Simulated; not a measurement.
# RhCl3 (ReO3 type): other levels of theory at one geometry

One table from this session's results is given with a row withheld; the runs are named, their logs left out.

Method: DFT at several levels, plane waves, PAW.

1 further run of the same task is left out (it didn't finish). Runs told in other sessions of the task aren't counted.

## The system as given

It takes space group Pm-3m (No. 221, cubic). Conventional cell: a = 4.777 Å, b = 4.777 Å, c = 4.777 Å, α = 90.00°, β = 90.00°, γ = 90.00°. Around Rh (site symmetry m-3m) lie 6 Cl at 2.39 Å. Cl (site symmetry 4/mmm) has 2 Rh at 2.39 Å in its first shell of neighbours.

Coordinates:

```cif
data_structure
_symmetry_space_group_name_H-M 'P 1'
_symmetry_Int_Tables_number 1
_cell_length_a 4.7771
_cell_length_b 4.7771
_cell_length_c 4.7771
_cell_angle_alpha 90.000
_cell_angle_beta 90.000
_cell_angle_gamma 90.000
_cell_volume 109.02
loop_
_atom_site_label
_atom_site_type_symbol
_atom_site_fract_x
_atom_site_fract_y
_atom_site_fract_z
_atom_site_occupancy
Rh1 Rh 0.00000 0.00000 0.00000 1
Cl1 Cl 0.50000 0.00000 0.00000 1
Cl2 Cl 0.00000 0.00000 0.50000 1
Cl3 Cl 0.00000 0.50000 0.00000 1
```

An earlier run at PBE left this cell at 27.254 Å³/atom and 0.00 GPa (8×8×8 mesh), metallic.

Levels to run: PBE+SOC; r²SCAN; PBEsol; LDA. Hardware: 2 threads of Arm Neoverse V2, shared host.

Set-up of the first run:

Contents of input.yaml:

```yaml
crystal:
  lattice:
    - [4.7771066048, 0.0, 0.0]
    - [0.0, 4.7771066048, 0.0]
    - [0.0, 0.0, 4.7771066048]
  atoms:
    - { symbol: Rh, position: [0.0, 0.0, 0.0] }
    - { symbol: Cl, position: [0.5, 0.0, 0.0] }
    - { symbol: Cl, position: [0.0, 0.0, 0.5] }
    - { symbol: Cl, position: [0.0, 0.5, 0.0] }
basis:
  ecutwfc: 420
  ecutrho_ratio: 4
kpoints:
  mp_grid: { grid: [8, 8, 8] }
hamiltonian:
  xc: pbe
scf:
  occupations: { method: gaussian, width: 0.05 }
output:
  forces: true
  stress: true
  eigenvalues: true
  populations: true
  dos: { projected: true, de: 0.02 }
  write_density: true
  write_potential: true
  elf: true
  volumetric_format: npy
magnetization:
  noncollinear: true
  spin_orbit: true
```

Command:

```sh
dft run input.yaml --threads 2 --pin off --max-ram 2662MiB --backend cpu --events-out ev --progress --plain --runs-dir out
```

Among the steps run: PBE+SOC; r²SCAN; PBEsol; LDA.

One of the session's tables, all rows but one given; the rest of the session is left out.

| level | pressure (GPa) |
| --- | --- |
| PBE | 0.0 |
| LDA | ? |
| PBEsol | -2.7 |
| PBE+SOC | 0.1 |
| r²SCAN | -1.4 |

Estimate the missing values for LDA.

**Answer.** pressure (GPa): -4.6. In the column «pressure (GPa)» it is the lowest.

The pressure runs from -4.6 GPa (LDA) to 0.1 GPa (PBE+SOC); a negative pressure means that level wants a smaller cell, a positive one a larger cell. Total energies of different levels have different zeros and can't be compared.

To keep in mind: Warnings in the runs' records: xc potential rough in thin density.

Wall time of the runs with 4 atoms in the input: LDA single point, 2.3 s; PBEsol single point, 2.4 s; r2SCAN single point, 6.9 s; PBE single point with spin-orbit coupling, 18 s; PBE single point, 19 s. They ran on 2 threads of Arm Neoverse V2. This isn't a like-for-like benchmark. The machines were shared with other jobs. The program was a development build.
